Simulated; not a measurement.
# SiOs: from a first guess to the relaxed zincblende type

First guess:

```yaml
crystal:
  lattice:
    - [0.00000, 2.86542, 2.86542]
    - [2.86542, 0.00000, 2.86542]
    - [2.86542, 2.86542, 0.00000]
  atoms:
    - { symbol: Os, position: [0.00000, 0.00000, 0.00000] }
    - { symbol: Si, position: [0.25000, 0.25000, 0.25000] }
```

All numbers below come from DFT, PBE, PAW with the program's default frozen-core files, scalar-relativistic.

Cell and atoms relax within the symmetry of the start on a 11×11×11 k mesh with 0.03 eV Fermi–Dirac smearing.

The start is built from a prototype, known or not as a phase of this compound; the cutoff is 420 eV.

Spin–orbit coupling is left out, though it moves levels of the heavy atoms by tenths of an eV or more.

What is the pressure of the first guess?

-17.57 GPa.

What does it relax to?

a = 5.375 Å, b = 5.375 Å, c = 5.375 Å, α = 90.00°, β = 90.00°, γ = 90.00° (conventional cell), 19.42 Å³ per atom:
Space group F-43m (No. 216). a = 5.375 Å, b = 5.375 Å, c = 5.375 Å, α = 90.00°, β = 90.00°, γ = 90.00°
```csv
atom,site,symmetry,x,y,z
Os,4a,-43m,0.0000,0.0000,0.0000
Si,4d,-43m,0.2500,0.2500,0.7500
```

How much energy does the relaxation release?

268 meV/atom.

Cost: the run behind this (2 atoms in its input) took 14 s on one thread (processor not recorded). The program was a development build.
